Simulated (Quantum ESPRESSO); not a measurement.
# HfGe (Pm-3m) in Quantum ESPRESSO: reference runs

Aim: a first look at HfGe with PBE, on the cell as given.

All numbers are computed with Quantum ESPRESSO 7.5; they aren't measurements. Logs are shortened: lines on timing, memory, paths and dates and some standing lists are left out, and cuts for length are marked.

**1. The crystal as given**

The structure is cubic, space group Pm-3m (No. 221). Conventional cell: a = 3.596 Å, b = 3.596 Å, c = 3.596 Å, α = 90.00°, β = 90.00°, γ = 90.00°. Hf (site symmetry m-3m) has 8 Ge at 3.11 Å as nearest neighbours. Ge (site symmetry m-3m) has 8 Hf at 3.11 Å as nearest neighbours.

The cell was built by a generator and needn't be a form met in nature.

**2. Single point, PBE**

The input, pw.in:

```
&CONTROL
  calculation = 'scf'
  prefix = 'pwscf'
  outdir = './tmp'
  pseudo_dir = './pseudo'
  tprnfor = .true.
  tstress = .true.
  disk_io = 'low'
/
&SYSTEM
  ibrav = 0
  nat = 2
  ntyp = 2
  ecutwfc = 60
  ecutrho = 440
  nbnd = 20
  occupations = 'smearing'
  smearing = 'fd'
  degauss = 0.00367493
/
&ELECTRONS
  conv_thr = 4d-10
  electron_maxstep = 120
  mixing_beta = 0.5
/
ATOMIC_SPECIES
Hf   178.4900 Hf-sp.oncvpsp.upf
Ge    72.6300 ge_pbe_v1.4.uspp.F.UPF
CELL_PARAMETERS angstrom
   3.5957693100    0.0000000000    0.0000000000
   0.0000000000    3.5957693100    0.0000000000
   0.0000000000    0.0000000000    3.5957693100
ATOMIC_POSITIONS crystal
Hf     0.0000000000    0.0000000000    0.0000000000
Ge     0.5000000000    0.5000000000    0.5000000000
K_POINTS automatic
7 7 7 0 0 0
```

The input, pp_density.in:

```
&INPUTPP
  prefix = 'pwscf'
  outdir = './tmp'
  filplot = 'density.dat'
  plot_num = 0
/
&PLOT
  nfile = 1
  filepp(1) = 'density.dat'
  iflag = 3
  output_format = 6
  fileout = 'density.cube'
/
```

The input, pp_potential.in:

```
&INPUTPP
  prefix = 'pwscf'
  outdir = './tmp'
  filplot = 'potential.dat'
  plot_num = 11
/
&PLOT
  nfile = 1
  filepp(1) = 'potential.dat'
  iflag = 3
  output_format = 6
  fileout = 'potential.cube'
/
```

Potentials or basis: SSSP 1.3 efficiency PBE.

Started as:

```bash
$ OMP_NUM_THREADS=1 pw.x -in pw.in > pw.out
$ OMP_NUM_THREADS=1 pp.x -in pp_density.in > pp_density.out
$ OMP_NUM_THREADS=1 pp.x -in pp_potential.in > pp_potential.out
```

pw.out:

```text
This program is part of the open-source Quantum ESPRESSO suite
     for quantum simulation of materials; please cite
         "P. Giannozzi et al., J. Phys.:Condens. Matter 21 395502 (2009);
         "P. Giannozzi et al., J. Phys.:Condens. Matter 29 465901 (2017);
         "P. Giannozzi et al., J. Chem. Phys. 152 154105 (2020);
     in publications or presentations arising from this work. More details at

     Message from routine setup:
     using ibrav=0 with symmetry is DISCOURAGED, use correct ibrav instead

     G-vector sticks info
     --------------------
     sticks:   dense  smooth     PW     G-vecs:    dense   smooth      PW
     Sum        1617     877    261                48885    19597    3191

     Using Slab Decomposition

     bravais-lattice index     =            0
     lattice parameter (alat)  =       6.7950  a.u.
     unit-cell volume          =     313.7416 (a.u.)^3
     number of atoms/cell      =            2
     number of atomic types    =            2
     number of electrons       =        26.00
     number of Kohn-Sham states=           20
     kinetic-energy cutoff     =      60.0000  Ry
     charge density cutoff     =     440.0000  Ry
     scf convergence threshold =      4.0E-10
     mixing beta               =       0.5000
     number of iterations used =            8  plain     mixing
     Exchange-correlation=  SLA  PW   PBX  PBC
                           (   1   4   3   4   0   0   0)

     celldm(1)=   6.795019  celldm(2)=   0.000000  celldm(3)=   0.000000
     celldm(4)=   0.000000  celldm(5)=   0.000000  celldm(6)=   0.000000

     crystal axes: (cart. coord. in units of alat)
               a(1) = (   1.000000   0.000000   0.000000 )
               a(2) = (   0.000000   1.000000   0.000000 )
               a(3) = (   0.000000   0.000000   1.000000 )

     reciprocal axes: (cart. coord. in units 2 pi/alat)
               b(1) = (  1.000000  0.000000  0.000000 )
               b(2) = (  0.000000  1.000000  0.000000 )
               b(3) = (  0.000000  0.000000  1.000000 )

     PseudoPot. # 1 for Hf read from file:
     Hf-sp.oncvpsp.upf
     Pseudo is Norm-conserving + core correction, Zval = 12.0
     Generated using ONCVPSP code by D. R. Hamann
     Using radial grid of 1656 points,  8 beta functions with:
                l(1) =   0
                l(2) =   0
                l(3) =   1
                l(4) =   1
                l(5) =   2
                l(6) =   2
                l(7) =   3
                l(8) =   3

     PseudoPot. # 2 for Ge read from file:
     ge_pbe_v1.4.uspp.F.UPF
     Pseudo is Ultrasoft + core correction, Zval = 14.0
     Generated by new atomic code, or converted to UPF format
     Using radial grid of  873 points,  6 beta functions with:
                l(1) =   0
                l(2) =   0
                l(3) =   1
                l(4) =   1
                l(5) =   2
                l(6) =   2
     Q(r) pseudized with  8 coefficients,  rinner =    1.400   1.400   1.400
                                                       1.400   1.400

     atomic species   valence    mass     pseudopotential
     Hf               12.00   178.49000     Hf( 1.00)
     Ge               14.00    72.63000     Ge( 1.00)

     48 Sym. Ops., with inversion, found

   Cartesian axes

     site n.     atom                  positions (alat units)
         1        Hf     tau(   1) = (   0.0000000   0.0000000   0.0000000  )
         2        Ge     tau(   2) = (   0.5000000   0.5000000   0.5000000  )

     number of k points=    20  Fermi-Dirac smearing, width (Ry)=  0.0037
                       cart. coord. in units 2pi/alat
        k(    1) = (   0.0000000   0.0000000   0.0000000), wk =   0.0058309
        k(    2) = (   0.0000000   0.0000000   0.1428571), wk =   0.0349854
        k(    3) = (   0.0000000   0.0000000   0.2857143), wk =   0.0349854
        k(    4) = (   0.0000000   0.0000000   0.4285714), wk =   0.0349854
        k(    5) = (   0.0000000   0.1428571   0.1428571), wk =   0.0699708
        k(    6) = (   0.0000000   0.1428571   0.2857143), wk =   0.1399417
[... 12 lines left out ...]
        k(   19) = (   0.2857143   0.4285714   0.4285714), wk =   0.1399417
        k(   20) = (   0.4285714   0.4285714   0.4285714), wk =   0.0466472

     Dense  grid:    48885 G-vectors     FFT dimensions: (  45,  45,  45)

     Smooth grid:    19597 G-vectors     FFT dimensions: (  36,  36,  36)

     Initial potential from superposition of free atoms

     starting charge      25.9973, renormalised to      26.0000
     Starting wfcs are   19 randomized atomic wfcs +    1 random wfcs

     Self-consistent Calculation

     iteration #  1     ecut=    60.00 Ry     beta= 0.50
     Davidson diagonalization with overlap
     ethr =  1.00E-02,  avg # of iterations =  3.8

     Threshold (ethr) on eigenvalues was too large:
     Diagonalizing with lowered threshold

     Davidson diagonalization with overlap
     ethr =  3.09E-04,  avg # of iterations =  1.8

     total energy              =    -326.45916633 Ry
     estimated scf accuracy    <       0.08129761 Ry

     iteration #  2     ecut=    60.00 Ry     beta= 0.50
     Davidson diagonalization with overlap
     ethr =  3.13E-04,  avg # of iterations =  2.0

     total energy              =    -326.47816747 Ry
     estimated scf accuracy    <       0.02964502 Ry

     iteration #  3     ecut=    60.00 Ry     beta= 0.50
     Davidson diagonalization with overlap
     ethr =  1.14E-04,  avg # of iterations =  1.9

     total energy              =    -326.48379028 Ry
     estimated scf accuracy    <       0.00115639 Ry

     iteration #  4     ecut=    60.00 Ry     beta= 0.50
     Davidson diagonalization with overlap
     ethr =  4.45E-06,  avg # of iterations =  3.7

     total energy              =    -326.48388916 Ry
     estimated scf accuracy    <       0.00005359 Ry

     iteration #  5     ecut=    60.00 Ry     beta= 0.50
     Davidson diagonalization with overlap
     ethr =  2.06E-07,  avg # of iterations =  2.1

     total energy              =    -326.48389502 Ry
     estimated scf accuracy    <       0.00000140 Ry

     iteration #  6     ecut=    60.00 Ry     beta= 0.50
     Davidson diagonalization with overlap
     ethr =  5.39E-09,  avg # of iterations =  3.1

     total energy              =    -326.48389544 Ry
     estimated scf accuracy    <       0.00000027 Ry

     iteration #  7     ecut=    60.00 Ry     beta= 0.50
     Davidson diagonalization with overlap
     ethr =  1.04E-09,  avg # of iterations =  1.8

     total energy              =    -326.48389547 Ry
     estimated scf accuracy    <       0.00000001 Ry

     iteration #  8     ecut=    60.00 Ry     beta= 0.50
     Davidson diagonalization with overlap
     ethr =  4.25E-11,  avg # of iterations =  2.8

     total energy              =    -326.48389547 Ry
     estimated scf accuracy    <          1.1E-09 Ry

     iteration #  9     ecut=    60.00 Ry     beta= 0.50
     Davidson diagonalization with overlap
     ethr =  4.09E-12,  avg # of iterations =  2.2

     End of self-consistent calculation

          k = 0.0000 0.0000 0.0000 (  2517 PWs)   bands (ev):

   -51.7150 -20.1922 -20.1922 -20.1922 -12.9698 -12.9698 -12.9641 -12.9641
   -12.9641   0.8828  10.1349  10.1349  12.6271  12.6271  12.6271  13.9379
    13.9562  13.9562  13.9562  21.1889

          k = 0.0000 0.0000 0.1429 (  2477 PWs)   bands (ev):

   -51.7144 -20.2143 -20.1904 -20.1904 -12.9696 -12.9666 -12.9645 -12.9645
   -12.9639   1.1249   9.4381  10.2461  11.9679  12.0391  12.0391  13.9984
    14.7152  14.7152  15.5179  20.1754

          k = 0.0000 0.0000 0.2857 (  2469 PWs)   bands (ev):

   -51.7130 -20.2637 -20.1865 -20.1865 -12.9691 -12.9656 -12.9656 -12.9636
   -12.9594   1.8010   7.5493  10.5233  11.3114  11.3114  12.8744  14.0963
    16.0156  16.0156  16.9105  18.6445

          k = 0.0000 0.0000 0.4286 (  2448 PWs)   bands (ev):

   -51.7119 -20.3029 -20.1833 -20.1833 -12.9688 -12.9664 -12.9664 -12.9633
   -12.9537   2.6482   5.9551  10.7821  10.9000  10.9000  14.1780  14.5331
    17.1113  17.4369  17.4369  17.6727

          k = 0.0000 0.1429 0.1429 (  2458 PWs)   bands (ev):

   -51.7137 -20.2133 -20.2115 -20.1886 -12.9679 -12.9652 -12.9650 -12.9649
   -12.9640   1.3555   9.4955   9.6600  11.0729  11.8627  13.2311  13.6457
    13.8306  15.4215  17.0827  20.3117

          k = 0.0000 0.1429 0.2857 (  2463 PWs)   bands (ev):

   -51.7124 -20.2613 -20.2080 -20.1846 -12.9670 -12.9668 -12.9660 -12.9642
   -12.9584   1.9926   7.7174   9.9569  11.1787  11.4241  13.3592  13.5985
    14.6728  16.3891  18.2129  19.5467

          k = 0.0000 0.1429 0.4286 (  2465 PWs)   bands (ev):

   -51.7113 -20.3002 -20.2044 -20.1814 -12.9680 -12.9669 -12.9666 -12.9643
   -12.9527   2.7635   6.2389  10.2721  10.9946  11.0927  13.7405  14.5784
    15.5332  17.1294  17.4504  18.1957

          k = 0.0000 0.2857 0.2857 (  2468 PWs)   bands (ev):

   -51.7110 -20.2573 -20.2545 -20.1804 -12.9694 -12.9670 -12.9655 -12.9640
   -12.9541   2.5008   7.8029   8.9795  11.3007  11.6274  13.0343  13.7637
    14.2378  16.4697  17.3265  19.7946

          k = 0.0000 0.2857 0.4286 (  2473 PWs)   bands (ev):

   -51.7099 -20.2940 -20.2516 -20.1771 -12.9715 -12.9679 -12.9666 -12.9630
   -12.9494   3.0501   7.0269   9.2368  10.9768  11.6327  13.0183  14.3419
    14.8171  15.9790  16.0554  19.2773

          k = 0.0000 0.4286 0.4286 (  2466 PWs)   bands (ev):

   -51.7088 -20.2894 -20.2888 -20.1736 -12.9743 -12.9686 -12.9684 -12.9612
   -12.9456   3.3199   7.9880   8.5849  10.1729  12.2796  12.6079  14.0476
    14.9352  15.1167  15.5324  20.2438

          k = 0.1429 0.1429 0.1429 (  2469 PWs)   bands (ev):

   -51.7131 -20.2120 -20.2096 -20.2096 -12.9654 -12.9654 -12.9649 -12.9648
   -12.9648   1.5756   9.7293   9.7293   9.8430  12.3096  12.3096  14.2401
    14.7428  14.7428  18.0988  21.3519

          k = 0.1429 0.1429 0.2857 (  2466 PWs)   bands (ev):

   -51.7118 -20.2590 -20.2065 -20.2055 -12.9674 -12.9664 -12.9652 -12.9645
   -12.9577   2.1782   7.9240   9.8769  10.4750  11.5280  12.8827  13.8971
    15.0400  16.0830  18.0610  19.8217

          k = 0.1429 0.1429 0.4286 (  2468 PWs)   bands (ev):

   -51.7107 -20.2975 -20.2028 -20.2021 -12.9692 -12.9672 -12.9652 -12.9642
   -12.9520   2.8877   6.5143   9.9662  11.0406  11.1680  13.0934  14.4336
    15.1214  17.2345  17.2462  19.2280

          k = 0.1429 0.2857 0.2857 (  2463 PWs)   bands (ev):

   -51.7104 -20.2550 -20.2525 -20.2016 -12.9695 -12.9673 -12.9665 -12.9609
   -12.9541   2.6705   8.1167   8.9274  10.5337  11.5620  12.6052  14.0433
    14.9158  15.9939  17.3303  20.2384

          k = 0.1429 0.2857 0.4286 (  2470 PWs)   bands (ev):

   -51.7093 -20.2916 -20.2495 -20.1980 -12.9716 -12.9681 -12.9672 -12.9600
   -12.9493   3.2028   7.2537   9.0847  11.0210  11.4173  12.5870  13.5676
    15.0911  16.0415  17.1836  19.4791

          k = 0.1429 0.4286 0.4286 (  2456 PWs)   bands (ev):

   -51.7082 -20.2871 -20.2867 -20.1944 -12.9736 -12.9689 -12.9687 -12.9581
   -12.9455   3.5088   8.0588   8.4280  10.3844  11.6993  12.7756  12.9108
    15.2265  15.6275  16.5280  19.8206

          k = 0.2857 0.2857 0.2857 (  2458 PWs)   bands (ev):

   -51.7091 -20.2504 -20.2479 -20.2479 -12.9703 -12.9681 -12.9681 -12.9539
   -12.9539   3.1216   8.7869   8.7869   9.1152  12.2018  12.2018  13.2639
    16.0354  16.0354  16.6246  20.1514

          k = 0.2857 0.2857 0.4286 (  2456 PWs)   bands (ev):

   -51.7080 -20.2863 -20.2453 -20.2442 -12.9718 -12.9687 -12.9685 -12.9538
   -12.9483   3.6075   7.7503   8.6553  10.1638  11.9620  12.0691  13.0104
    15.4076  16.9589  17.2172  18.6173

          k = 0.2857 0.4286 0.4286 (  2448 PWs)   bands (ev):

   -51.7069 -20.2821 -20.2818 -20.2410 -12.9720 -12.9694 -12.9693 -12.9510
   -12.9454   4.0354   8.0469   8.1073   9.7344  11.4488  13.0116  13.1599
    15.5290  16.0682  17.5635  18.4259

          k = 0.4286 0.4286 0.4286 (  2446 PWs)   bands (ev):

   -51.7058 -20.2781 -20.2778 -20.2778 -12.9707 -12.9699 -12.9699 -12.9453
   -12.9453   4.6670   7.8747   7.8747   8.3990  12.9235  13.4852  13.4852
    15.9349  15.9349  17.1176  18.0812

     the Fermi energy is    11.1801 ev

!    total energy              =    -326.48389547 Ry
     estimated scf accuracy    <          1.3E-10 Ry
     smearing contrib. (-TS)   =      -0.00163880 Ry
     internal energy E=F+TS    =    -326.48225667 Ry

     The total energy is F=E-TS. E is the sum of the following terms:
     one-electron contribution =    -149.96684748 Ry
     hartree contribution      =      91.69311462 Ry
     xc contribution           =     -86.58554498 Ry
     ewald contribution        =    -181.62297884 Ry

     convergence has been achieved in   9 iterations

     Forces acting on atoms (cartesian axes, Ry/au):

     atom    1 type  1   force =     0.00000000    0.00000000    0.00000000
     atom    2 type  2   force =     0.00000000    0.00000000    0.00000000

     Total force =     0.000000     Total SCF correction =     0.000000

     Computing stress (Cartesian axis) and pressure

          total   stress  (Ry/bohr**3)                   (kbar)     P=     -159.20
  -0.00108225   0.00000000   0.00000000         -159.20        0.00        0.00
   0.00000000  -0.00108225   0.00000000            0.00     -159.20        0.00
   0.00000000   0.00000000  -0.00108225            0.00        0.00     -159.20

=------------------------------------------------------------------------------=
   JOB DONE.
=------------------------------------------------------------------------------=
```

Run time: 13 s. Hardware: 1 thread of Intel Xeon 6975P-C (Granite Rapids), shared host; peak memory 0.25 GiB.

Results:

| Property | Result |
| --- | --- |
| Free energy | -4442.0397 eV |
| Pressure | -15.9 GPa |
| Band gap on the k mesh | none (metal or under the smearing width) |

Caveat: so large a pressure means that the cell lies far from this level's equilibrium, or that cutoff or potentials fall short. The run has no spin-orbit coupling, so splittings on Hf are missing.
